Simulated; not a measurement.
Here is an unrelaxed guess for Li2Se.

```xyz
3
Lattice="3.5967 0.0000 0.0000 -1.7983 3.1148 0.0000 0.0000 0.0000 4.9093" Properties=species:S:1:pos:R:3 pbc="T T T"
Li    0.0000    0.0000    1.7907
Li    0.0000    2.0765    3.4768
Se    1.7983    1.0383    4.2968
```

All numbers below come from DFT PBE, scalar-relativistic, plane waves, PAW. Settings: cutoff 420 eV, Γ-centred mesh 6×6×4 on the computed 3-atom cell, Gaussian smearing of 0.10 eV; no spin polarisation.

Energies over the elements count from the elements' standard structures at the same level, with no fitted energy shifts.

Question: How far from equilibrium is it?

Answer: The pressure is 6.4 GPa (the mean over three directions, positive in compression), the largest force is 0.64 eV/Å, and the energy is −0.51 eV/atom against the elements. The shortest distance is 2.23 Å.

Question: How much does it gain on relaxing, and where does it end?

Answer: Relaxing gains about 0.57 eV/atom in 15 ionic steps and ends at −1.082 eV/atom on the finer mesh. The symmetry goes from P3m1 (No. 156) to P-3m1 (No. 164). The volume per atom grows by 29.7 %, from 18.3 to 23.8 Å³. The shortest distance goes from 2.23 Å (Li–Se) to 2.51 Å (Li–Se). Conventional cell: a = 4.130 Å, c = 4.828 Å. Li is surrounded by 3 Se at 2.51 Å and 3 Li at 2.85 Å; Se has 6 Li at 2.51 Å.

The last run used a 9×9×6 mesh (in the run's order of axes) for its 3-atom cell and Gaussian smearing of 0.02 eV. Weakly bound directions are ill-defined at this level, which has no dispersion term. The reference form of Se is held partly by dispersion forces, which this level lacks. The relaxation can't lower the symmetry of the start. A structure relaxed within its symmetry needn't be a true minimum.

Wall-clock times with 3 atoms in the input, where recorded: PBE single point, 4.1 s; PBE cell relaxation (2 runs), 29 to 73 s each. They ran on one thread of AMD EPYC 7571. Launch command: `dft run input.yaml --threads 1 --pin off --max-ram 2048MiB --backend cpu --events-out ev --progress --plain --runs-dir out`. The times give a sense of scale, and aren't a controlled comparison. The hosts were shared with other jobs. The program was a development build.
